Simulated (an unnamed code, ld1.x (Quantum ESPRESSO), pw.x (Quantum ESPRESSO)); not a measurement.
# Equation-of-state test of one TM potential (boron (B))

B (Z = 5), norm-conserving Troullier–Martins (Kleinman–Bylander form), made with ld1.x (Quantum ESPRESSO) 7.5 (PBE, scalar-relativistic). Core [He], reference 2s1.5 2p1.5. Waves: 2s (bound): rc 1.70 bohr; 3d channel at 0.5 Ry: rc 3.75 bohr; 2p (bound): rc 3.55 bohr. Local part: the p channel. Core correction: a·sin(br)/r model core inside 1.60 bohr.

Atomic tests: cutoffs needed: 15 Ry and 40 Ry (the cutoffs (Ry, on a coarse ladder) from which the occupation-weighted sum of valence levels, in a spherical-Bessel basis at the reference potential, stays within 10 and 1 mRy of its value at 400 Ry); ghost test: no extra level below or beside the all-electron valence levels (s, d, p, f tested) (spherical-Bessel basis up to 400 Ry, 20 bohr box); configuration tests: 1 of 7 tests not solved or not reliable.

Crystal test: diamond B in pw.x 7.5, no spin, 11³ k-points, Fermi–Dirac smearing 0.01 Ry, cutoffs 50/200 Ry. The reference is all-electron LAPW (unnamed code) with the same functional, mesh and smearing; V0 and B0 come from Birch–Murnaghan fits to the pressures at five volumes. Errors are pseudo minus all-electron; Δ is the rms difference of the E(V) curves that follow from these fits, minima aligned, over ±6 % about the mean V0. Mesh and smearing are coarse, so the numbers serve the comparison and aren't converged zero-temperature values; the lattice is a test structure that the element need not adopt.

```
V (Å³/atom)  P all-electron (GPa)  P pseudo (GPa)
      7.899                 10.02          -15.83
      8.107                  4.78          -19.49
      8.315                  0.11          -22.44
      8.523                 -4.05          -24.79
      8.731                 -7.77          -26.65
```

All-electron: a0 = 4.053 Å (V0 = 8.32 Å³/atom), B0 = 175.9 GPa.

Pseudopotential: mean pressure error (GPa): -22.46. The pressure does not cross zero within the volumes sampled, so no fit is given. The largest radius (3.75 bohr) exceeds half the bond length (1.66 bohr), so the spheres overlap, which is one possible source of error among others. This is a poor potential for the solid. Atomic configuration tests: 1 of 7 tests not solved or not reliable.

At the middle volume, how do free energy and pressure move when the wave cutoff is lowered (ecutrho kept at four times it)?

| cutoff (Ry) | shift of F (meV/atom) | shift of P (GPa) |
| --- | --- | --- |
| 22 | +17.3 | -0.28 |
| 30 | +14.2 | +0.07 |
| 40 | +5.6 | -0.27 |

The run at the middle volume (56 k-points, 7 iterations) took about 3.9 s on one core of a shared host (Neoverse-V2, 96 threads, 742 GiB, load 60).
